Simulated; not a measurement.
# Ga₂SeS₃: competing structures

The calculation used DFT PBE, scalar-relativistic, plane waves, PAW. All cells share a 420 eV cutoff and Γ-centred k meshes spaced at most about 0.3 Å⁻¹ (about 0.25 or finer for metals, 2π included). No spin polarisation.

Formation energies are uncorrected and refer to the elements' standard structures at the same level.

All energies are static (0 K, no zero-point motion). The comparison covers the computed candidates alone. Weakly bound directions are ill-defined at this level, which has no dispersion term (P1, P3m1 at 27.2 Å³/atom, P3m1 at 25.9 Å³/atom), and this can change margins and order among such cells. Kohn–Sham gaps at this level usually fall short of measured ones. The reference forms of S and Se are held partly by dispersion forces, which this level lacks.

Invented guesses were relaxed alike, and ends that match in structure were merged. ΔE counts from the first row. Coordination counts S atoms around Ga and Se (those within 1.25 times the shortest such distance or 1.15 times the sum of covalent radii, 1.27 where that leaves under three; a plus sign parts nearer from farther groups; the shortest distance is added where it exceeds 1.18 times the sum of covalent radii; a slash parts the counts of unlike sites). The ends were matched against large subsets of the Crystallography Open Database and the Materials Project, so a missing match doesn't prove that a structure is unreported.

```csv
#,reached from,type and space group,atoms,Å³/atom,coordination,ΔE (meV/atom),gap on mesh (eV),in databases
1,"a relaxed cell, shaken at random and relaxed again",P1 (No. 1),12,27.8,"Ga 3, Se 1",0,0.78,no match
2,a cell proposed by chemical analogy,P3m1 (No. 156),6,27.2,"Ga 3, Se 1",46,0.00,no match
3,a cell proposed by chemical analogy,P3m1 (No. 156),6,25.9,"Ga 4/6, Se 6 from 4.4 Å",181,0.00,no match
4,Na3BrCl2 type (I4/mmm),I4/mmm (No. 139),6,19.0,"Ga 5+1, Se 4+2",248,0.00,no match
5,Y2AlCo3 type (R-3m),R-3m (No. 166),6,21.3,"Ga 3, Se 6",431,0.00,no match
6,random cell,P4/mmm (No. 123),6,28.3,"Ga 4 from 2.8 Å, Se 8+8 from 4.5 Å",481,0.00,no match
7,CeAl2Pt3 type (P6/mmm),P6/mmm (No. 191),6,20.2,"Ga 6, Se 12 from 3.7 Å",577,0.00,no match
8,Mg3HgAu2 type (P4/mmm),P4/mmm (No. 123),6,17.5,"Ga 8 from 2.7 Å, Se 8 from 2.9 Å",671,0.00,no match
9,La2CuSi3 type (P-6m2),P-6m2 (No. 187),6,20.8,"Ga 9 from 3.0 Å, Se 3",755,0.00,no match
10,random cell,P6/mmm (No. 191),6,33.9,"Ga 3 from 2.9 Å, Se 2",872,0.00,no match
```

The lowest: Space group P1 (No. 1), triclinic, a = 3.716 Å, b = 6.259 Å, c = 14.368 Å, α = 90.4°, β = 91.0°, γ = 90.0°. Ga on its first site is surrounded by 3 S at 2.36–2.37 Å and 1 Ga at 2.47 Å; Ga on its second site has 3 S at 2.35–2.37 Å and 1 Ga at 2.47 Å; Ga on its third site is surrounded by 3 S at 2.36–2.38 Å and 1 Ga at 2.47 Å; Se on its first site has 1 S at 2.04 Å; around S on its first site lies 1 Se at 2.04 Å; 7 more sites not described. Its energy over the elements is −0.391 eV/atom. A negative formation energy is needed for stability but isn't enough: competing phases decide. An observed structure of this formula, if there is one, may be missing.

```
Ga Se S
1.0
     3.71637    0.00000    0.00000
    -0.00017    6.25947    0.00000
    -0.25389   -0.10832   14.36579
Ga Se S
4 2 6
Direct
  0.97901 0.33344 0.11337
  0.47916 0.83429 0.11352
  0.99072 0.33636 0.28558
  0.49081 0.83723 0.28558
  0.02520 0.91201 0.63076
  0.52516 0.55962 0.63667
  0.03443 0.91719 0.77277
  0.53576 0.58504 0.77831
  0.47394 0.16840 0.03938
  0.97408 0.66852 0.03977
  0.49583 0.17399 0.36028
  0.99588 0.67391 0.36001
```

The second: Space group P3m1 (No. 156), trigonal, a = 3.569 Å, c = 14.770 Å. Ga on its first site is surrounded by 3 S at 2.34 Å and 1 Ga at 2.47 Å; Ga on its second site is surrounded by 3 S at 2.34 Å and 1 Ga at 2.47 Å; around Se lies 1 S at 2.04 Å; S on its first site has 1 Se at 2.04 Å; 2 more sites not described. Counting S atoms around Ga and Se, the first and the second both have Ga 3, Se 1. Cells relaxed within their symmetry can be saddle points.

```
Ga Se S
1.0
     3.56871    0.00000    0.00000
    -1.78436    3.09060    0.00000
     0.00000    0.00000   14.77031
Ga Se S
2 1 3
Cartesian
  0.0000 2.0604 1.7274
  0.0000 2.0604 4.1964
  0.0000 0.0000 9.3566
  0.0000 0.0000 11.4000
  1.7844 1.0302 0.6197
  1.7844 1.0302 5.3126
```

Some candidate types were left out of the draw beforehand, so a known form may be missing.
